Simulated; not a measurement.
# Spin–orbit splittings in TePd

```
Pd Te
1.0
     4.35742    0.00000    0.00000
    -2.17871    3.77364    0.00000
     0.00000    0.00000    6.76467
Pd Te
2 2
Direct
  0.33333 0.66667 0.99487
  0.66667 0.33333 0.49487
  0.33333 0.66667 0.38113
  0.66667 0.33333 0.88113
```

Atom numbers follow the list: Pd1, Pd2, Te3, Te4.

The cell was built from the wurtzite type and relaxed in the same program, and has space group P6_3mc; it needn't be a known or the stable phase.

Spin polarisation is left out, and whether a magnetic state lies lower isn't shown here.

Levels of theory: DFT, PBE, all-electron LAPW, scalar-relativistic; DFT, PBE, all-electron LAPW, Dirac equation with spin-orbit coupling.

Settings: a Γ-centred 9×9×5 k mesh, Fermi–Dirac smearing of 0.08 eV, basis error target 1 meV/atom, no spin polarisation.

Levels between -6 and 4 eV, each run counted from its own valence-band top where it has a gap, else its Fermi level. Scalar levels are listed once for both spins; with the coupling every spinor state is counted. Levels near the edges of the range can cross them.

(1) At Γ (0.000, 0.000, 0.000) the scalar-relativistic levels are -4.57, -4.30 (×2), -4.18, -4.15 (×2), -2.80 (×2), -2.55 (×2), -2.29, 0.62 (×2), 1.75, 2.02 (×2), 2.81, 3.22. What are they with spin–orbit coupling?

(2) At M (0.500, 0.000, 0.000) the scalar-relativistic levels are -4.63, -4.63, -4.01, -3.91, -3.67, -3.59, -2.83, -2.66, -2.65, -2.47, -2.20, -2.05, -1.56, -1.30, 0.11, 0.55, 3.90. What are they with spin–orbit coupling?

## Answers

(1) -4.65 (×2), -4.41 (×2), -4.30 (×2), -4.18 (×2), -4.15 (×2), -4.11 (×2), -2.80 (×2), -2.78 (×2), -2.74 (×2), -2.44 (×2), -2.19 (×2), 0.49 (×2), 0.76 (×2), 1.49 (×2), 2.10 (×2), 2.22 (×2), 2.82 (×2), 3.22 (×2).

(2) -4.69 (×2), -4.67 (×2), -4.08 (×2), -3.91 (×2), -3.72 (×2), -3.57 (×2), -2.91 (×2), -2.69 (×2), -2.56 (×2), -2.50 (×2), -2.16 (×2), -1.99 (×2), -1.54 (×2), -1.28 (×2), 0.09 (×2), 0.58 (×2), 3.90 (×2).

Of two timed runs behind this (inputs of 4 atoms), the shorter took 4.1 min of wall time and the longer 8.2 min, on one thread of Intel Xeon Platinum 8488C (Sapphire Rapids), where recorded. Launch command of the longer: `dft run input.yaml --threads 1 --pin off --max-ram 4096MiB --backend cpu --events-out ev --progress --plain --runs-dir out`. Some hosts were shared with other jobs. The program was a development build.
